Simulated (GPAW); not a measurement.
A run of GPAW 26.7.0:

Contents of run.py:

```python
from ase.dft.bandgap import bandgap
from ase.io import read, write
from ase.units import GPa
from gpaw import GPAW, PW, setup_paths

setup_paths.insert(0, '.')

atoms = read('POSCAR')
atoms.set_initial_magnetic_moments([2.0, -2.0, 0.0, 0.0])

calc = GPAW(mode=PW(600),
            xc='PBEsol',
            kpts={'size': (5, 3, 5), 'gamma': True},
            occupations={'name': 'methfessel-paxton', 'order': 0, 'width': 0.05},
            setups={'Co': ':d,8.0'},
            nbands=30,
            convergence={'density': 1e-05, 'energy': 1e-05},
            maxiter=150,
            txt='gpaw.txt')
atoms.calc = calc
energy = atoms.get_potential_energy()
forces = atoms.get_forces()
stress = atoms.get_stress()
calc.write('gs.gpw')
write('result.traj', atoms)
print(f'Energy: {energy:.6f} eV')
print('Forces (eV/A):')
print(forces.round(4))
print('Stress (GPa):', (stress / GPa).round(3))
print('Moments:', calc.get_magnetic_moments().round(3))
print('Fermi level:', round(calc.get_fermi_level(), 4), 'eV')
print(f'Gap: {bandgap(calc)[0]:.4f} eV, direct: {bandgap(calc, direct=True)[0]:.4f} eV')
```

POSCAR

```
CoTe
1.0
    1.9408187066      3.3615966082      0.0000000000
   -5.8224561199      3.3615966082      0.0000000000
    0.0000000000      0.0000000000      3.7882858000
Co Te
2 2
Direct
    0.0000000000      0.0000000000      0.0000000000
    0.5000000000      0.5000000000      0.0000000000
    0.5000000000      0.8333333333      0.5000000000
    0.0000000000      0.3333333333      0.5000000000
```

Potentials or basis: PAW data sets generated in the run's folder for this functional, pw.

Run with:

```sh
$ gpaw-setup -f PBEsol Co Te
$ OMP_NUM_THREADS=1 python run.py
```

Hardware: 1 thread of Arm Neoverse V1, with other jobs on the host.

Task: Estimate the wall time of this run.

Result: It took 2.9 min on 1 thread of Arm Neoverse V1 (shared host), peak memory 0.25 GiB. Counts: scf iterations 23, plane waves 3320, bands 30, k points 18.
